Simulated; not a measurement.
Method: DFT PBE, scalar-relativistic, plane waves, PAW. Cutoff 420 eV, Γ-centred meshes of about 0.25 Å⁻¹ or finer for metals and 0.3 Å⁻¹ for insulators (2π included), Gaussian smearing. No spin polarisation.

Relaxed structures of SbAu3S3, with energies over the first row. Coordination counts S or Sb atoms around Au (for each partner element, those within 1.25 times its shortest distance or 1.15 times the sum of covalent radii, where it is the nearest in units of that sum or under 1.3; a plus sign parts groups by distance over the sum of covalent radii; the shortest distance is added where it exceeds 1.18 times the sum of covalent radii; a slash parts the counts of unlike sites).

```tsv
#	form	sites	V (Å³/atom)	coordination	ΔE (meV/atom)
1	Amm2	Sb 2a; S 4e, 2b; Au 2a, 4d	23.2	Au 2+2/3+1 from 3.6 Å	0
2	P6/mmm	Sb 1a; S 3g; Au 3f	20.9	Au 4	227
```

A further structure, relaxed alike:

```cif
data_structure
_symmetry_space_group_name_H-M 'P4mm'
_symmetry_Int_Tables_number 99
_cell_length_a 5.1011
_cell_length_b 5.1011
_cell_length_c 5.5918
_cell_angle_alpha 90.000
_cell_angle_beta 90.000
_cell_angle_gamma 90.000
_cell_volume 145.50
loop_
_atom_site_label
_atom_site_type_symbol
_atom_site_symmetry_multiplicity
_atom_site_Wyckoff_symbol
_atom_site_fract_x
_atom_site_fract_y
_atom_site_fract_z
_atom_site_occupancy
Sb1 Sb 1 a 0.00000 0.00000 0.08913 1
S1 S 2 c 0.50000 0.00000 0.31373 1
S2 S 1 b 0.50000 0.50000 0.80454 1
Au1 Au 1 b 0.50000 0.50000 0.30669 1
Au2 Au 2 c 0.50000 0.00000 0.78658 1
```

Question: Place it among the others.

Answer: It is the lowest, 13 meV/atom below row 1, with space group P4mm (No. 99) and 20.8 Å³/atom. Counting S or Sb atoms around Au, this cell has Au 6 and row 1 has Au 2+2/3+1 from 3.6 Å. Row 1 holds S–S units of three or more atoms (shortest 2.05 Å); in this cell the shortest S–S distance is 3.61 Å. Sb has 4 S at 2.84 Å and 4 Au at 3.06 Å; around S on a site of symmetry 2mm lie 3 Au at 2.55–2.64 Å, 2 Sb at 2.84 Å and 1 Au at 2.95 Å; around S on a site of symmetry 4mm lie 4 Au at 2.55 Å and 2 Au at 2.78–2.81 Å; Au on a site of symmetry 4mm has 4 S at 2.55 Å and 2 S at 2.78–2.81 Å; 1 more site not described.

Even the lowest cell shown lies +0.16 eV/atom against the elements' standard structures at this level. The k mesh leaves some 4 meV/atom of noise in the energy of each metallic cell. Spin–orbit coupling, which can matter for Au and Sb, is left out. Trial moments fell under 0.15 μB along the way in P4mm, Amm2 and P6/mmm; another start might hold them. With atoms moved at random, the further cell ended within 5 meV/atom of its own energy, in a cell of lower symmetry. With atoms moved at random, row 1 (by 15 meV/atom) fell into a lower structure. Row 2 had no clear such test and can be a saddle point. Some types were kept out of the candidates beforehand, so the set may lack a known form.

Wall times, where recorded: PBE single point (6 runs, 7 atoms), 33 to 71 s each on one thread; PBE cell relaxation (3 runs, 7 atoms), 76 s to 7.6 min each on one thread; PBE phonon run, 4.5 min on 3 threads. They ran on Arm Neoverse V1. Launch command of the longest: `dft run input.yaml --threads 1 --pin off --max-ram 2560MiB --backend cpu --events-out ev --progress --plain --runs-dir out`. The times give a sense of scale, and aren't a controlled comparison. The hosts were shared with other jobs. The program was a development build.
